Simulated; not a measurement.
Four rocksalt compounds that share partners, relaxed with r2SCAN; the fourth is withheld. No spin polarisation and no zero-point or thermal motion.

```
solid  a (Å)
  YAs  5.826
  YSb  6.210
 LuAs  5.679
```

Q: If bond lengths are sums of radii, what lattice constant follows for LuSb?

A: a(LuSb) ≈ a(YSb) + a(LuAs) − a(YAs) = 6.210 + 5.679 − 5.826 = 6.063 Å. The relaxed cell has 6.079 Å, +0.3 % from the sum: the rule holds well here.

Q: How much does a change of partner add, in either pair?

A: YAs → YSb: +0.384 Å, and LuAs → LuSb: +0.400 Å; YAs → LuAs: -0.147 Å, and YSb → LuSb: -0.131 Å. Fixed radii would make each pair equal; they differ by 0.016 Å.

Timing: 12 timed runs behind this needed 0.87 to 13 s of wall time each (median 3.9 s), on 2 to 4 threads of Arm Neoverse V2 or Intel Xeon 6975P-C (Granite Rapids), where recorded. Some shared hosts; development build.
